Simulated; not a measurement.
Method: DFT PBE, scalar-relativistic, plane waves, PAW. Settings: cutoff 420 eV, Γ-centred meshes spaced at most about 0.3 Å⁻¹, and about 0.25 Å⁻¹ or finer for metals (2π included), Gaussian smearing. No spin polarisation.

Each guess is relaxed in cell and atoms at zero pressure, on a coarse mesh first where it starts far from rest and then on a converged one. The steps can't lower the symmetry of the start, but it can rise. Energies are static (0 K, no zero-point motion).

Two unrelaxed guesses for ScSb2N3:

A.

Space group Pmm2 (No. 25). a = 3.484 Å, b = 4.369 Å, c = 7.743 Å, α = 90.00°, β = 90.00°, γ = 90.00°
```
atom  site  symmetry       x       y       z
  Sc    1d       mm2  0.5000  0.5000  0.3287
  Sb    1b       mm2  0.0000  0.5000  0.0223
  Sb    1a       mm2  0.0000  0.0000  0.4847
   N    1c       mm2  0.5000  0.0000  0.8356
   N    1c       mm2  0.5000  0.0000  0.1842
   N    1d       mm2  0.5000  0.5000  0.6445
```

B.

Space group P4mm (No. 99). a = 4.605 Å, b = 4.605 Å, c = 6.358 Å, α = 90.00°, β = 90.00°, γ = 90.00°
```csv
atom,site,symmetry,x,y,z
Sc,1a,4mm,0.0000,0.0000,0.4557
Sb,2c,2mm.,0.5000,0.0000,0.4374
N,2c,2mm.,0.5000,0.0000,0.1891
N,1a,4mm,0.0000,0.0000,0.7539
```

Question: Do they relax into the same structure? If not, which is lower?

Answer: No. B ends lower, by 0.36 eV/atom. A: Pmm2 at 19.6 Å³/atom → Pmm2 at 15.5 Å³/atom; B: P4mm at 22.5 Å³/atom → P4/mmm at 16.6 Å³/atom. Counting N atoms around Sb and Sc (those within 1.25 times the shortest such distance or 1.15 times the sum of covalent radii, 1.27 where that leaves under three; a plus sign parts nearer from farther groups; the shortest distance is added where it exceeds 1.18 times the sum of covalent radii; a slash parts the counts of unlike sites), the end of A has Sc 3, Sb 6/4+4 from 2.5 Å and the end of B has Sc 2+4, Sb 2+2. End of A. Conventional cell: a = 3.225 Å, b = 3.272 Å, c = 8.838 Å. Sc has 2 N at 1.98 Å, 1 N at 2.14 Å, 4 Sc at 3.23–3.27 Å and 2 Sb at 3.30 Å; around Sb on its first site lie 4 N at 2.53 Å, 4 N at 2.90 Å, 6 Sb at 3.23–3.42 Å and 2 Sc at 3.30 Å; N on its first site has 6 Sb at 2.53 Å, 1 N at 2.82 Å and 6 N at 3.22–3.27 Å; 3 more sites not described. End of B. Conventional cell: a = 4.782 Å, c = 4.343 Å. Around Sc lie 2 N at 2.17 Å, 4 N at 2.39 Å and 8 Sb at 3.23 Å; Sb has 2 N at 2.17 Å, 2 N at 2.39 Å and 4 Sc at 3.23 Å; N on a site of symmetry mmm is surrounded by 2 Sb at 2.17 Å and 2 Sc at 2.39 Å; 1 more site not described.

Ends held by symmetry can be saddle points. Neither end is the lowest form computed: that has space group R-3m (No. 166) and lies 187 meV/atom below the better end. Even the lowest of the cells shown lies +0.22 eV/atom against the elements. Spin–orbit coupling, which can matter for Sb, is left out. Some candidate types were left out of the draw beforehand, so a known form may be missing.
